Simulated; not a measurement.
All numbers below come from DFT PBE, scalar-relativistic, plane waves, PAW. Cutoff 420 eV, Γ-centred meshes of about 0.25 Å⁻¹ or finer for metals and 0.3 Å⁻¹ for insulators (2π included), Gaussian smearing. No spin polarisation.

All energies are static (0 K, no zero-point motion).

Compare these two cells of Lu3HgH4, each relaxed at this level.

1.

```
Lu Hg H
1.0
     3.59762    0.00000    0.00000
     0.00000    3.59762    0.00000
     0.00000    0.00000    8.56132
Lu Hg H
3 1 4
Direct
  0.50000 0.50000 0.71375
  0.50000 0.50000 0.28625
  0.00000 0.00000 0.00000
  0.00000 0.00000 0.50000
  0.50000 0.00000 0.85620
  0.00000 0.50000 0.85620
  0.50000 0.00000 0.14380
  0.00000 0.50000 0.14380
```

2.

```
Lu Hg H
1.0
     4.97531    0.00000    0.00000
     0.00000    4.97531    0.00000
     0.00000    0.00000    4.97531
Lu Hg H
3 1 4
Cartesian
  2.4877 2.4877 0.0000
  2.4877 0.0000 2.4877
  0.0000 2.4877 2.4877
  0.0000 0.0000 0.0000
  1.6199 1.6199 1.6199
  1.6199 3.3554 3.3554
  3.3554 1.6199 3.3554
  3.3554 3.3554 1.6199
```

Question: Which is lower in energy, and by how much?

Answer: Cell 1 is lower, by 295 meV/atom. Cell 1 has space group P4/mmm (No. 123), 13.9 Å³/atom and no gap on its mesh; cell 2 has space group P-43m (No. 215), 15.4 Å³/atom and no gap. Counting H atoms around Hg and Lu (those within 1.25 times the shortest such distance or 1.15 times the sum of covalent radii; the shortest distance is added where it is long for a bond; a slash parts the counts of unlike sites), cell 1 has Lu 4/8, Hg 8 from 3.5 Å and cell 2 has Lu 4, Hg 4 from 2.8 Å. The denser one is the lower, and pressure would at first widen the difference. Both come from trial cells of a structure search.

These runs have no spin–orbit coupling, which can matter for Hg. With hydrogen, zero-point motion can shift such differences by 10 meV/atom or more. With atoms moved at random, cell 1 came back. Cell 2 had no clear such test and can be a saddle point.

Wall times, where recorded: PBE cell relaxation (2 runs, 8 atoms), 39 to 91 s each on one thread; PBE phonon run, 8.6 min on 3 threads. They ran on Intel Xeon 6975P-C (Granite Rapids). Launch command of the longest: `dft run input.yaml --threads 3 --pin off --max-ram 7680MiB --backend cpu --events-out ev --progress --plain --runs-dir out`. The times give a sense of scale, and aren't a controlled comparison. The hosts were shared, so the times are rough. The program was a development build.
